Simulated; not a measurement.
**Li started in the second kind of void in perovskite LaGaO3, 41 atoms, charge +1**

Aim: let the atoms about the defect relax, then read the frontier levels by PBEsol, HSE06 and r²SCAN.

Program: an electronic-structure code, PAW, plane waves. These are calculated values, not measurements.

### Step 1. The starting cell

41 atoms (8 La, 8 Ga, 24 O, 1 Li); a = 7.729 Å, b = 7.729 Å, c = 7.729 Å, α = 90.00°, β = 90.00°, γ = 90.00°. All atoms were shaken off their sites by about 0.02 Å along each axis. Defect site 1: (0.500, 0.750, 0.500).

Plan of the steps: (2) PBEsol relaxation at the single k point (¼, ¼, ¼), on 8 threads of Arm Neoverse-V1; (3) HSE06 single point at the single k point (¼, ¼, ¼), on 8 threads of Arm Neoverse-V1; (4) r²SCAN single point at the single k point (¼, ¼, ¼), on 8 threads of Arm Neoverse-V1.

### Step 2. Relaxation of the positions (PBEsol)

The input, in.yaml:

```yaml
crystal:
  lattice:
    - [7.729308, 0.000000, 0.000000]
    - [0.000000, 7.729308, 0.000000]
    - [0.000000, 0.000000, 7.729308]
  atoms:
    - { symbol: La, position: [0.996761, 0.998753, 0.999194] }
    - { symbol: La, position: [0.998028, 0.001626, 0.502185] }
    - { symbol: La, position: [0.998773, 0.502094, 0.002566] }
    - { symbol: La, position: [0.999994, 0.500025, 0.501982] }
    - { symbol: La, position: [0.499365, 0.001312, 0.000416] }
    - { symbol: La, position: [0.503089, 0.999612, 0.502929] }
    - { symbol: La, position: [0.496863, 0.501142, 0.004477] }
    - { symbol: La, position: [0.501435, 0.499763, 0.497019] }
    - { symbol: Ga, position: [0.249958, 0.249547, 0.246088] }
    - { symbol: Ga, position: [0.248188, 0.249288, 0.752477] }
    - { symbol: Ga, position: [0.248897, 0.748454, 0.254163] }
    - { symbol: Ga, position: [0.251254, 0.747621, 0.750670] }
    - { symbol: Ga, position: [0.745829, 0.253012, 0.252581] }
    - { symbol: Ga, position: [0.749168, 0.245917, 0.748712] }
    - { symbol: Ga, position: [0.750979, 0.754091, 0.249504] }
    - { symbol: Ga, position: [0.747159, 0.748690, 0.751416] }
    - { symbol: O, position: [0.249127, 0.248128, 0.998103] }
    - { symbol: O, position: [0.251586, 0.248008, 0.501099] }
    - { symbol: O, position: [0.250021, 0.748468, 0.003412] }
    - { symbol: O, position: [0.245326, 0.750773, 0.498760] }
    - { symbol: O, position: [0.752830, 0.250493, 0.001519] }
    - { symbol: O, position: [0.759396, 0.250737, 0.498546] }
    - { symbol: O, position: [0.751655, 0.749434, 0.001093] }
    - { symbol: O, position: [0.747394, 0.753831, 0.499364] }
    - { symbol: O, position: [0.001102, 0.253335, 0.246714] }
    - { symbol: O, position: [0.997925, 0.252343, 0.752305] }
    - { symbol: O, position: [0.996716, 0.750066, 0.252801] }
    - { symbol: O, position: [0.001154, 0.750971, 0.750495] }
    - { symbol: O, position: [0.500777, 0.247423, 0.250561] }
    - { symbol: O, position: [0.502224, 0.246511, 0.750685] }
    - { symbol: O, position: [0.496250, 0.748833, 0.249698] }
    - { symbol: O, position: [0.498958, 0.743008, 0.745291] }
    - { symbol: O, position: [0.248314, 0.999566, 0.253006] }
    - { symbol: O, position: [0.249171, 0.996024, 0.751610] }
    - { symbol: O, position: [0.253481, 0.500770, 0.247468] }
    - { symbol: O, position: [0.243237, 0.499206, 0.750052] }
    - { symbol: O, position: [0.746472, 0.998567, 0.249916] }
    - { symbol: O, position: [0.751679, 0.000373, 0.748734] }
    - { symbol: O, position: [0.752316, 0.498738, 0.249605] }
    - { symbol: O, position: [0.751289, 0.499582, 0.748101] }
    - { symbol: Li, position: [0.499646, 0.748378, 0.499182] }
  symmetry: { detect: false }
kpoints:
  mp_grid: { grid: [1, 1, 1], shift: [0.25, 0.25, 0.25] }
hamiltonian:
  xc: pbesol
total_charge: 1
scf:
  occupations: { method: fermi_dirac, width: 0.01 }
relax:
  f_tol: 0.03
  max_steps: 80
  escape_saddle: false
  adjacent_minimum: "off"
output:
  forces: true
  eigenvalues: true
  populations: true
  charged_corrections: { epsilon: 27 }
```

Run with:

```console
$ dft run in.yaml --threads 8 --pin off --max-ram 13300MiB --runs-dir r --events-out ev --progress --plain
```

Further steps of the session: HSE06 single point; Single point with r²SCAN.

Q: Predict the outcome of this session. Wanted: for each run, top filled to lowest empty.

As calculated:

| level | time | top filled to lowest empty (eV) |
| --- | --- | --- |
| PBEsol, relaxation | 43 s (8 CPU threads) | 4.09 |
| HSE06 | 2.3 min (8 CPU threads) | 5.76 |
| r²SCAN | 19 s (8 CPU threads) | 4.68 |

| quantity | value |
| --- | --- |
| relaxation | 10 recorded steps, 4.65 eV gained |
| largest shift | 0.44 Å (O39) |

The relaxation lowers the energy by 4.65 eV; the largest shift is 0.44 Å (O39). At the same k points, PBEsol gives a spacing 1.67 eV smaller and r²SCAN gives a spacing 1.08 eV smaller than the 5.76 eV of HSE06. In a defect cell this spacing can involve defect levels, so it need not be the gap. Exact exchange costs time: HSE06 ran about 7.2 times as long as r²SCAN on the same kind of device.
